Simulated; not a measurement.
The calculation used an electronic-structure code, DFT PBE, scalar-relativistic, plane waves, PAW. All cells share a 420 eV cutoff and Γ-centred k meshes spaced about 0.3 Å⁻¹ or finer (0.25 for metals, 2π included). No spin polarisation.

Temperature and zero-point effects are left out.

Compare these two cells of In6As, each relaxed at this level.

A.

```
CELL_PARAMETERS angstrom
6.30841 0.00000 0.00000
-3.15421 5.46325 0.00000
0.00000 0.00000 5.73863
ATOMIC_POSITIONS crystal
In 0.38599 0.38599 0.24358
In 0.00000 0.61401 0.24358
In 0.61401 0.00000 0.24358
In 0.00000 0.38599 0.75642
In 0.38599 0.00000 0.75642
In 0.61401 0.61401 0.75642
As 0.00000 0.00000 0.50000
```

B.

```
CELL_PARAMETERS angstrom
5.22155 3.01467 2.07166
-5.22155 3.01467 2.07166
0.00000 -6.02933 2.07166
ATOMIC_POSITIONS crystal
In 0.52892 0.27205 0.12523
In 0.47108 0.72795 0.87477
In 0.27205 0.12523 0.52892
In 0.72795 0.87477 0.47108
In 0.87477 0.47108 0.72795
In 0.12523 0.52892 0.27205
As 0.00000 0.00000 0.00000
```

Question: Which form is favoured at zero pressure, and by what margin per atom?

Answer: B is lower, by 11 meV/atom. A has space group P-31m (No. 162), 28.3 Å³/atom and no gap on its mesh; B has space group R-3 (No. 148), 28.0 Å³/atom and no gap. In A, In has 1 As at 2.85 Å and 2 In at 3.14–3.28 Å; As is surrounded by 6 In at 2.85 Å. In B, In has 1 As at 2.87 Å and 5 In at 3.11–3.21 Å; As is surrounded by 6 In at 2.87 Å. Both come from trial cells of a structure search, whose lowest cell (R-3, 27.3 Å³/atom) lies 14 meV/atom below the lower of the two.

The k mesh leaves some 4 meV/atom of noise in the energy of each metallic cell. Cells relaxed within their symmetry can be saddle points. Some types were kept out of the candidates beforehand, so the set may lack a known form.

Time and hardware: 3 of the runs behind this (PBE cell relaxation; inputs of 7 atoms) took 2.8 to 5.2 min of wall time each, on one thread of Intel Xeon at 2.7 GHz. Launch command: `dft run input.yaml --threads 1 --pin off --max-ram 2560MiB --backend cpu --events-out ev --progress --plain --runs-dir out`. The hosts were shared, and the program was a development build.
